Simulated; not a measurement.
Structure search for Be3SeO2

Method: DFT PBE, scalar-relativistic, plane waves, PAW. Settings: cutoff 420 eV, Γ-centred meshes spaced at most about 0.3 Å⁻¹, and about 0.25 Å⁻¹ or finer for metals (2π included), Gaussian smearing. No spin polarisation.

The zero of energy is the elements' standard structures at the same level (O₂ as a molecule); no fitted shifts are applied.

Temperature and zero-point effects are left out. Only the structures computed here compete, so a lower one can exist. No dispersion correction is applied, so the spacing and binding between layers, chains or molecules are poorly described (Cm, P6/mmm at 14.0 Å³/atom, P4/mmm, P-4m2, P-6m2), and this can change margins and order among such cells. Kohn–Sham gaps at this level usually fall short of measured ones. The zero gap of P4mm, P-4m2 may come from the functional, which often closes small gaps. The reference form of Se is held partly by dispersion forces, which this level lacks.

Invented guesses were relaxed alike, and ends that match in structure were merged. ΔE counts from the first row. Coordination counts O or Se atoms around Be (for each partner element, those within 1.25 times its shortest distance or 1.15 times the sum of covalent radii, where it is the nearest in units of that sum or under 1.3; a plus sign parts groups by distance over the sum of covalent radii; the shortest distance is added where it exceeds 1.18 times the sum of covalent radii; a slash parts the counts of unlike sites). The ends were matched against large subsets of the Crystallography Open Database and the Materials Project, so a missing match doesn't prove that a structure is unreported.

| # | reached from | type and space group | atoms | Å³/atom | coordination | ΔE (meV/atom) | gap on mesh (eV) | in databases |
| --- | --- | --- | --- | --- | --- | --- | --- | --- |
| 1 | a relaxed cell, shaken at random and relaxed again | Cm (No. 8) | 6 | 14.2 | Be 3 | 0 | 4.33 | no match |
| 2 | CsAu3Se2 type (P-3m1), changed on relaxing | P6/mmm (No. 191) | 6 | 14.0 | Be 2 | 399 | 0.57 | no match |
| 3 | random cell | P4mm (No. 99) | 6 | 12.5 | Be 1+2/5+1 | 719 | 0.00 | no match |
| 4 | Li3Tl2Cd type (P4/mmm) | P4/mmm (No. 123) | 6 | 16.6 | Be 4/8 from 4.4 Å | 879 | 0.00 | no match |
| 5 | Mn3CoAs2 type (P-4m2) | P-4m2 (No. 115) | 6 | 14.4 | Be 1/4 | 942 | 0.00 | no match |
| 6 | LaGa3Pd2 type (P6/mmm) | P6/mmm (No. 191) | 6 | 9.0 | Be 8 | 1102 | 0.00 | no match |
| 7 | Hf2Al3Cu type (R-3m) | R-3m (No. 166) | 6 | 12.1 | Be 2 | 2262 | 0.00 | no match |
| 8 | random cell | P-6m2 (No. 187) | 6 | 11.8 | Be 2 from 2.8 Å/3/3 from 2.2 Å | 2353 | 0.00 | no match |

The lowest: Space group Cm (No. 8), monoclinic, a = 4.859 Å, b = 8.416 Å, c = 4.174 Å, β = 90.2°. Around Be on a site of symmetry 1 lie 2 O at 1.55 Å and 1 Se at 2.20 Å; around Be on a site of symmetry m lie 2 O at 1.55 Å and 1 Se at 2.20 Å; around Se lie 3 Be at 2.20 Å; O is surrounded by 3 Be at 1.55 Å. Its energy over the elements is −1.917 eV/atom. It lies below the elements, which doesn't yet make it stable against other compounds or structures. An observed structure of this formula, if there is one, may be missing.

```cif
data_structure
_symmetry_space_group_name_H-M 'Cm'
_symmetry_Int_Tables_number 8
_cell_length_a 4.8585
_cell_length_b 8.4157
_cell_length_c 4.1740
_cell_angle_alpha 90.000
_cell_angle_beta 90.218
_cell_angle_gamma 90.000
_cell_volume 170.67
loop_
_atom_site_label
_atom_site_type_symbol
_atom_site_symmetry_multiplicity
_atom_site_Wyckoff_symbol
_atom_site_fract_x
_atom_site_fract_y
_atom_site_fract_z
_atom_site_occupancy
Be1 Be 4 b 0.26368 0.18915 0.64138 1
Be2 Be 2 a 0.83099 0.00000 0.64104 1
Se1 Se 2 a 0.45371 0.00000 0.92972 1
O1 O 4 b 0.45261 0.33333 0.57325 1
```

The second: Space group P6/mmm (No. 191), hexagonal, a = 5.161 Å, c = 3.646 Å. Be has 2 O at 1.49 Å, 4 Be at 2.58 Å and 4 Se at 3.16 Å; Se is surrounded by 12 Be at 3.16 Å and 12 O at 3.49 Å (long against covalent radii, as for large ions); O is surrounded by 3 Be at 1.49 Å, 3 O at 2.98 Å and 6 Se at 3.49 Å. Counting O or Se atoms around Be, the first has Be 3 and the second has Be 2. Shaken at random and relaxed again, row 3 falls into row 1, 0.72 eV/atom lower, so it is a saddle point or a shallow minimum. Cells without such a test can be saddle points.

```xyz
6
Lattice="5.1612 0.0000 0.0000 -2.5806 4.4697 0.0000 0.0000 0.0000 3.6459" Properties=species:S:1:pos:R:3 pbc="T T T"
Be    2.5806    0.0000    0.0000
Be   -1.2903    2.2349    0.0000
Be    1.2903    2.2349    0.0000
Se    0.0000    0.0000    1.8229
O     2.5806    1.4899    0.0000
O     0.0000    2.9798    0.0000
```

Some candidate types were left out of the draw beforehand, so a known form may be missing.
